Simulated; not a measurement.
Band gaps on a Γ-centred 6×6×6 mesh, computed with r²SCAN (plane waves, PAW datasets (generated hard set); cutoff 700 eV), no spin polarisation, no spin–orbit coupling.

Question: Rank by gap, smallest first.
A. MgO (rock salt, a = 4.250 Å)
B. ZnO (zinc blende, a = 4.620 Å)
C. CsCl (CsCl, a = 4.200 Å)
D. LuN (rock salt, a = 4.760 Å)
E. HfO2 (fluorite, a = 5.070 Å)
F. TlCl (CsCl, a = 3.900 Å)

Answer: D (0.25 eV), B (1.08 eV), F (2.63 eV), E (4.27 eV), A (5.36 eV), C (5.80 eV).

Model structures, not the usual forms at ambient conditions (metastable or hypothetical): HfO2 (fluorite type), ZnO (zinc blende type). A gap read on the mesh is an upper bound of this method's gap, since the mesh can miss a band edge. The k-mesh is modest, so these values aren't fully converged in k. Spin–orbit coupling is left out; with heavy elements it can shift the gap and split levels by tenths of an eV. Potentials made with PBE were used with another functional. Semilocal functionals give gaps that mostly lie well below measured ones.
